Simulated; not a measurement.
Structure optimisation: manganese, hcp

Computed with DFT, PBEsol, plane waves (420 eV) with PAW, scalar-relativistic. The PAW files were generated under PBE, with cores re-solved for the functional.

k-point mesh 14×14×8, Fermi-Dirac smearing 0.1 eV, no spin polarisation. Cell and atoms relax.

Starting structure:

```
Mn
1.0
     2.55179    0.00000    0.00000
    -1.27589    2.20991    0.00000
     0.00000    0.00000    4.16707
Mn
2
Cartesian
  0.0000 1.4733 1.0418
  1.2759 0.7366 3.1253
```

Task: What cell does the relaxation end in?

Result: P6_3/mmc with a = 2.454 Å, c = 3.963 Å (c/a = 1.615); 10.33 Å³ per atom against 11.75 at the start (-12.1 %).

Task: How much energy does the relaxation gain?

Result: 149.2 meV per atom.

Path of the relaxation (the plane waves are chosen anew near the end, which can shift the energy a little):

```csv
step,E − E(final) (meV/atom),V (Å³/atom),P (GPa),max force (eV/Å)
0,149.18,11.750,-29.82,0.000
1,6.06,10.592,-7.28,0.000
2,0.14,10.264,2.02,0.000
3,-0.26,10.334,-0.08,0.000
4,-0.27,10.331,0.00,0.000
5,0.00,10.331,0.01,0.000
```

Spin polarisation is off here; a magnetic state may lie lower.

Run time: the PBEsol relaxation behind this (2 atoms in its input) took 7.5 s (wall time) on 2 threads of Arm Neoverse V2. The host was shared, so the time is rough. The program was a development build.
